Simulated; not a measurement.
## LaNiO₃ single point

Input file of the program:

```yaml
crystal:
  lattice:
    - [3.82951565, 0.0, 0.0]
    - [0.0, 3.82951565, 0.0]
    - [0.0, 0.0, 3.82951565]
  atoms:
    - { symbol: Ni, position: [0.0, 0.0, 0.0], spin: 3.0 }
    - { symbol: O, position: [0.5, 0.0, 0.0] }
    - { symbol: O, position: [0.0, 0.5, 0.0] }
    - { symbol: O, position: [0.0, 0.0, 0.5] }
    - { symbol: La, position: [0.5, 0.5, 0.5] }
kpoints:
  mp_grid: { grid: [6, 6, 6], shift: [0, 0, 0] }
  band_path:
    path:
      - [0.0, 0.0, 0.0]
      - [0.0, 0.5, 0.0]
      - [0.5, 0.5, 0.0]
      - [0.0, 0.0, 0.0]
      - [0.5, 0.5, 0.5]
      - [0.0, 0.5, 0.0]
      - [0.5, 0.5, 0.5]
      - [0.5, 0.5, 0.0]
    npoints: 8
magnetization:
  spin_polarized: true
scf:
  occupations: { method: fermi_dirac }
  lower_state_search: "off"
  max_iter: 200
hamiltonian:
  pseudopotentials: { kind: paw }
  xc: r2scan
basis:
  ecutwfc: 500
  fft_grid_basis: typed
output:
  forces: true
  stress: true
  eigenvalues: true
  bader: true
  populations: true
  elf: true
  write_potential: true
  volumetric_format: npy
  dos:
    e_range: [-12, 8]
    de: 0.05
    projected: { site_lists: { La: [La], Ni: [Ni], O: [O] } }
checkpoint:
  read: saved_state
```

The run starts from an earlier solution of this cell. Magnetic state (reached from a saved solution, and it need not be the lowest): Ni1 up.

Output (shortened):

```
SCF iter   1: F=-13820.2109 eV  Δρ=2.71e-2  dr2=4.00e-2  dr2_τ=3.69e-3  dr2_m=7.29e-2  M=1.000 μB ∫|m|=1.164 μB
SCF iter   2: F=-13820.2306 eV  Δρ=1.93e-2  dr2=2.05e-2  dr2_τ=1.61e-2  dr2_m=3.67e-2  M=1.000 μB ∫|m|=1.158 μB  κ⁻¹=1.0e0(r=1)
SCF iter   3: F=-13820.2394 eV  Δρ=6.84e-3  dr2=2.51e-4  dr2_τ=2.26e-3  dr2_m=1.96e-2  M=0.999 μB ∫|m|=1.147 μB  κ⁻¹=2.1e-2(r=2)
SCF iter   4: F=-13820.2419 eV  Δρ=4.40e-3  dr2=7.61e-5  dr2_τ=1.03e-3  dr2_m=9.91e-3  M=0.999 μB ∫|m|=1.145 μB  κ⁻¹=1.7e-3(r=3)
SCF iter   5: F=-13820.2431 eV  Δρ=3.15e-3  dr2=3.81e-5  dr2_τ=5.10e-4  dr2_m=4.97e-3  M=0.999 μB ∫|m|=1.144 μB  κ⁻¹=4.7e-4(r=4)
SCF iter   6: F=-13820.2438 eV  Δρ=2.20e-3  dr2=9.92e-6  dr2_τ=2.54e-4  dr2_m=2.49e-3  M=0.999 μB ∫|m|=1.143 μB  κ⁻¹=1.0e-4(r=5)
SCF iter   7: F=-13820.2441 eV  Δρ=1.56e-3  dr2=9.67e-6  dr2_τ=1.27e-4  dr2_m=1.25e-3  M=0.999 μB ∫|m|=1.143 μB
SCF iter   8: F=-13820.2444 eV  Δρ=2.74e-4  dr2=8.97e-6  dr2_τ=5.09e-6  dr2_m=3.66e-5  M=0.999 μB ∫|m|=1.143 μB  κ⁻¹=1.0e0(r=1)
SCF iter   9: F=-13820.2444 eV  Δρ=4.99e-5  dr2=5.46e-6  dr2_τ=5.76e-8  dr2_m=5.42e-8  M=0.999 μB ∫|m|=1.143 μB  κ⁻¹=1.7e-3(r=2)
SCF iter  10: F=-13820.2444 eV  Δρ=3.52e-5  dr2=2.49e-6  dr2_τ=3.01e-8  dr2_m=8.45e-9  M=0.999 μB ∫|m|=1.143 μB  κ⁻¹=4.4e-4(r=3)
SCF iter  11: F=-13820.2444 eV  Δρ=1.70e-5  dr2=5.08e-7  dr2_τ=6.39e-9  dr2_m=3.21e-9  M=0.999 μB ∫|m|=1.143 μB  κ⁻¹=8.1e-5(r=4)
SCF iter  12: F=-13820.2444 eV  Δρ=6.11e-6  dr2=5.52e-8  dr2_τ=1.26e-9  dr2_m=1.59e-9  M=0.999 μB ∫|m|=1.143 μB
Magnetization: 0.9994 μB (23.9997 up, 23.0003 down)
Absolute magnetization: 1.1461 μB (∫|ρ↑−ρ↓|, with the PAW one-centre terms)
Spin contamination: 0.0609 ħ² per cell (⟨S²⟩ above its minimum at these occupations)
Per-site moments (μB) at R_I (Å): [(1.0071, 0.7898), (-0.0159, 0.7898), (-0.0159, 0.7898), (-0.0159, 0.7898), (-0.0012, 1.1170)]
Free energy (F): -13820.2444 eV
Harris-Foulkes:  -13820.2444 eV  (|F-HF|=2.25e-8)
Internal energy: -13820.2272 eV  (E = F + TS)
E sigma→0 (E₀):  -13820.2358 eV
Entropy (-TS):   -0.0172 eV (-3.448 meV/atom)
Fermi energy:    13.1531 eV
--- Stress (GPa, compression-positive) ---
       -1.7050       0.0000       0.0000
        0.0000      -1.7050       0.0000
        0.0000       0.0000      -1.7050
  P = ⅓ Tr σ = -1.7050 GPa (-17.050 kbar)
--- Löwdin populations: 5 sites ---
  site symbol       q [e]    m [muB]
     0     Ni     16.6409     1.0115
     1      O      6.7361    -0.0070
     2      O      6.7361    -0.0070
     3      O      6.7361    -0.0070
     4     La      9.9993     0.0009
  spilling = 0.0032 (of n_electrons = 47.0000)
--- Bader charges: 5 sites ---
  site symbol  charge [e]  shift [e]    m [muB]
     0     Ni      1.4613     0.0135     1.0476
     1      O     -1.2116     0.0045    -0.0156
     2      O     -1.2116     0.0045    -0.0156
     3      O     -1.2116     0.0045    -0.0156
     4     La      2.1735     0.0000    -0.0015
```

Origin: a known structure type with other elements, at an estimated volume, so it need not be a known compound.

The run behind this (5 atoms in its input) took 61 s of wall time on one thread (processor not recorded). The program was a development build.
